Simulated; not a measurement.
**Understanding GdBi (zincblende structure) from first principles**

Level of theory: DFT, r²SCAN, scalar-relativistic, collinear spin; plane waves to 500 eV with PAW datasets, 8×8×4 k-mesh, Gaussian smearing of 0.05 eV; PAW files: the program's generated set soft_2.

This is a trial structure: such lanthanide and actinide compounds mostly take the rock-salt structure.

The relaxed structure (symmetry read at 0.01 Å). It takes space group F-43m (No. 216, cubic). Conventional cell: a = 7.113 Å, b = 7.113 Å, c = 7.113 Å, α = 90.00°, β = 90.00°, γ = 90.00°. Around Gd (site symmetry -43m) lie 4 Bi at 3.08 Å. Around Bi (site symmetry -43m) lie 4 Gd at 3.08 Å. (Neighbours are counted to 15 % beyond the shortest distance.)

Results at this level of theory:

- Volume: 44.99 Å³/atom
- Band gap: 1.42 eV
- Smallest direct gap: 1.42 eV (over both spins)
- Magnetic state: antiferromagnetic
- Site spin moments: Gd 7.12, -7.12 μB
- Spin moment of the cell: 0.00 μB
- Bader charges: Gd 1.60; Bi -1.60 e
- f electrons (orthogonalised atomic orbitals): Gd 7.05
- Formation energy from the elements (0 K, uncorrected): -0.55 eV/atom
- Bulk modulus (Birch–Murnaghan): 35 GPa
- Pressure derivative B0′: 4.1

Question: Should it be a metal or an insulator?

Answer: Formal charges Gd³⁺, Bi³⁻ leave Gd³⁺ with an open 4f⁷ shell. A part-filled shell gives a gap only if something splits it: here on each such atom exchange fills one spin channel and leaves the other empty, so the half-filled shell acts almost as a closed one, and the gap is 1.42 eV.

It is direct, 1.42 eV. Within 0.6 eV of the edges the projected states are 71 % Bi 6p at the top of the valence band and 87 % Gd 4f at the bottom of the conduction band. Spin–orbit coupling, left out here, shifts 6p levels by as much as this gap and could close it. Without a U the empty f levels lie too low, so this edge is partly the functional's doing; with a U it could pass to the Gd d band and the gap widen.

Hund's first rule gives Gd³⁺ with 7 f electrons 7 unpaired spins, a spin moment of 7 μB; the run has 7.12 μB on Gd (atomic spheres) and 7.05 f electrons on orthogonalised orbitals. The moment is close to the ion's, so in this run the shell is localised and nearly fully polarised.

Question: How ionic is it?

Answer: Bader charges against formal ones: Gd +1.60 (+3), Bi −1.60 (−3). The cations give up 53 % of the formal charge; Bader charges stay under formal ones because the anions' density reaches into the cations' basins, the more so the higher the formal charge and the softer the anion.

Question: How stiff is it, in energy terms?

Answer: B0·V0 = 35.2 GPa × 44.98 Å³ = 9.88 eV/atom sets the scale: near the minimum ΔE ≈ ½ B0 V0 x², with x = V/V0 − 1, and a pressure of 0.4 GPa squeezes the volume by about 1 %. At the ends of the curve: x = −4.0 % predicts 7.9 meV/atom and the run gives 8.4; x = +7.0 % predicts 24.2 meV/atom and the run gives 21.6. The curve is steeper than the parabola on the compressed side and flatter on the expanded side: the bulk modulus rises with pressure.

Semilocal functionals without a U place occupied f levels too high and empty ones too low, so gaps that touch them come out too small. These numbers lack spin–orbit coupling. The run wasn't fully tested for a lower electronic state. Site moments are of spin, integrated over atomic spheres.

Time and hardware: 6 of the runs behind this (inputs of 4 atoms) took 74 s to 4.3 min of wall time each (median 94 s), on 2 threads of AMD EPYC 7R13 (Zen 3). Launch command: `dft run input.yaml --threads 2 --pin off --max-ram 2662MiB --backend cpu --events-out ev --progress --plain --runs-dir out`. The hosts were shared, and the program was a development build.
